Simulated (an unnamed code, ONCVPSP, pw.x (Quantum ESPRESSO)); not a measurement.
## Ta: does the ONCV potential hold in the solid?

tantalum (Ta), optimised norm-conserving Vanderbilt (ONCV), made with ONCVPSP 4.0.1.1 (patched build) (PBE, scalar-relativistic). Core [Kr] 4d10 4f14, reference 5s2 5p6 5d3 6s1.75 6p0.25. Waves: 5s+6s: rc 1.75 bohr, ncon 4, nbas 7, qcut 5.5 1/bohr, 2 projectors; 5p+6p: rc 1.90 bohr, ncon 4, nbas 7, qcut 8.8 1/bohr, 2 projectors; 5d: rc 1.85 bohr, ncon 4, nbas 8, qcut 5.7 1/bohr, 2 projectors, debl 0.6 Ha. Local part: polynomial inside 1.20 bohr (lpopt 5, dvloc0 6 Ha). Core correction: Teter function fitted to the true core (icmod 2), fcfact 0.65.

Atomic tests: cutoffs needed: 20 Ha and 35 Ha (the cutoffs (Ha) at which the residual kinetic energy of the hardest occupied pseudo-wave falls to 1 and 0.1 mHa per electron); ghost test: no bound ghost flagged; no localised positive-energy state flagged; largest excitation error: -561 meV (all-electron minus pseudo) for 5s1 5p6 5d3 6s2 6p0, out of 4 test configurations.

Crystal test: bcc Ta in pw.x 7.5, no spin, 14³ k-points, Fermi–Dirac smearing 0.01 Ry, cutoffs 80/320 Ry. The reference is all-electron LAPW (unnamed code) with the same functional, mesh and smearing; V0 and B0 come from Birch–Murnaghan fits to the pressures at five volumes. Errors are pseudo minus all-electron; Δ is the rms difference of the E(V) curves that follow from these fits, minima aligned, over ±6 % about the mean V0. Mesh and smearing are coarse, so the numbers serve the comparison and aren't converged zero-temperature values; the lattice is a test structure that the element need not adopt.

All-electron: a0 = 3.321 Å (V0 = 18.31 Å³/atom), B0 = 193.2 GPa.

Q: How far does the potential miss the all-electron equation of state?

A: mean pressure error (GPa): -1.90; a0 (Å): 3.310; a0 error (%): -0.32; B0 error (%): +0.2; Δ (meV/atom): 7.5.

```tsv
V (Å³/atom)	P all-electron (GPa)	P pseudo (GPa)
17.282	12.43	10.16
17.737	6.48	4.42
18.192	1.22	-0.66
18.647	-3.44	-5.15
19.102	-7.57	-9.13
```

Q: At the middle volume, how do free energy and pressure move when the wave cutoff is lowered (ecutrho kept at four times it)?

A:

| cutoff (Ry) | shift of F (meV/atom) | shift of P (GPa) |
| --- | --- | --- |
| 36 | +295.1 | -8.30 |
| 48 | +43.4 | -2.02 |
| 64 | +6.5 | -0.02 |

The run at the middle volume (104 k-points, 7 iterations) took about 12 s on one core of a shared host (Intel(R) Xeon(R) 6975P-C, 192 threads, 1512 GiB, load 69).
